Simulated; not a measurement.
## 5 guesses for Er2O and where they end

Theory: DFT PBE, scalar-relativistic, plane waves, PAW, and for the lanthanide a 4f-in-core norm-conserving potential. Settings: cutoff 770 eV, Γ-centred meshes spaced at most about 0.3 Å⁻¹, and about 0.25 Å⁻¹ or finer for metals (2π included), Gaussian smearing. No spin polarisation in the final relaxations.

Each guess was relaxed in cell and atoms at zero pressure, within the symmetry of its start. Temperature and zero-point effects are left out. Coordination counts O atoms around Er (those within 1.25 times the shortest such distance or 1.15 times the sum of covalent radii, 1.27 where that leaves under three).

| guess | made from | start group | V start (Å³/atom) | end group | V end (Å³/atom) | coordination at the end | gap on mesh (eV) | E over the lowest end (meV/atom) |
| --- | --- | --- | --- | --- | --- | --- | --- | --- |
| 1 | AuI2 type | P4_2/mmc | 22.8 | P4_2/mmc | 26.2 | Er 2 | 0 | 61 |
| 2 | MgHg2 type | I4/mmm | 17.6 | I4/mmm | 18.4 | Er 4 | 0 | 612 |
| 3 | K2O type | Fm-3m | 15.7 | ? | ? | ? | ? | ? |
| 4 | random cell | P4/mmm | 22.0 | P4/mmm | 17.8 | Er 4 | 0 | 807 |
| 5 | Ni2H type | P-3m1 | 18.1 | P-3m1 (anti-cadmium iodide) | 19.6 | Er 3 | 0 | 0 |

Guess 3 as it starts:

```yaml
crystal:
  lattice:
    - [0.00000, 2.86444, 2.86444]
    - [2.86444, 0.00000, 2.86444]
    - [2.86444, 2.86444, 0.00000]
  atoms:
    - { symbol: Er, position: [0.75000, 0.75000, 0.75000] }
    - { symbol: Er, position: [0.25000, 0.25000, 0.25000] }
    - { symbol: O, position: [0.00000, 0.00000, 0.00000] }
```

Question: Fill in the missing row: what does this guess relax into, and where does it rank?

Answer: It ends in the anti-fluorite type, space group Fm-3m (No. 225), with a = 6.011 Å, 18.1 Å³/atom and no gap. It lies 0.93 eV/atom over the lowest end, above guess 4 and so the highest of the set. Counting O atoms around Er, this end has Er 4 and the lowest (guess 5) has Er 3.

```
Er O
1.0
     0.00000    3.00549    3.00549
     3.00549    0.00000    3.00549
     3.00549    3.00549    0.00000
Er O
2 1
Direct
  0.75000 0.75000 0.75000
  0.25000 0.25000 0.25000
  0.00000 0.00000 0.00000
```

Formation energies are uncorrected and refer to the elements' standard structures at the same level (O₂ as a molecule).

Question: Is the lowest end bound against the elements?

Answer: Yes: its formation energy is −1.80 eV/atom. Whether it is stable depends on the other phases of the system, which aren't compared here.

With atoms moved at random, P-3m1 came back. Other cells relaxed within their symmetry can be saddle points. A lower structure may well exist outside this small set. Some candidate types were left out of the draw beforehand, so a known form may be missing.

The lanthanide is trivalent by construction, without f bands, f moments or other valences. The reference runs of the other elements, and any phases without the lanthanide, used 420 eV, which shifts energies against them by under 10 meV/atom. The lanthanide's reference is the lowest of its hcp, dhcp and fcc cells.

Time and hardware: 5 of the runs behind this (PBE cell relaxation; inputs of 3 to 6 atoms) needed 48 s to 9.7 min of wall time each (median 4.7 min), on one thread of Intel Xeon at 2.7 GHz. Launch command: `dft run input.yaml --threads 1 --pin off --max-ram 2560MiB --backend cpu --events-out ev --progress --plain --runs-dir out`. The hosts were shared, so the times are rough. The program was a development build.
